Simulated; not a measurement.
**Ga₃AsP₂ and its competing phases**

All numbers below come from DFT PBE, scalar-relativistic, plane waves, PAW. Settings: cutoff 420 eV, Γ-centred meshes spaced at most about 0.3 Å⁻¹ (2π included), Gaussian smearing. No spin polarisation.

Formation energies are uncorrected and refer to the elements' standard structures at the same level. The references include black phosphorus.

These are static total energies at zero pressure. The reference forms of As and P are held partly by dispersion forces, which this level lacks.

The competitors are the elements and 5 reference phases of this chemical system (from databases or known types: AsP, Ga2AsP, Ga3As, GaAs, GaP), relaxed at the same level; other known phases may be missing.

The candidate was reached from: P and As ordered on zinc blende sites.

```
CELL_PARAMETERS angstrom
3.94835 0.00000 0.00000
-1.97418 3.41937 0.00000
0.00000 0.00000 9.67704
ATOMIC_POSITIONS crystal
Ga 0.33333 0.66667 0.99297
Ga 0.66667 0.33333 0.66669
Ga 0.00000 0.00000 0.34004
P 0.33333 0.66667 0.74677
P 0.66667 0.33333 0.41981
As 0.00000 0.00000 0.08373
```

**Question.** Is it stable, and against what?

**Answer.** Not stable. Its formation energy is -0.397 eV/atom. The lowest competing mixture at this composition is this:

```csv
phase,space group,source,share of atoms,ΔE_f (eV/atom)
GaAs,F-43m (No. 216),COD,0.3333,-0.352
GaP,F-43m (No. 216),Materials Project,0.6667,-0.432
```

The mixture lies at -0.405 eV/atom, and the candidate lies 8 meV/atom above it (9 meV/atom from unrounded values). The candidate matches no cell in the subsets of the Crystallography Open Database and the Materials Project at hand. Such a margin is small enough for a metastable phase. Checks: no imaginary mode on a 2×2×1 q mesh.
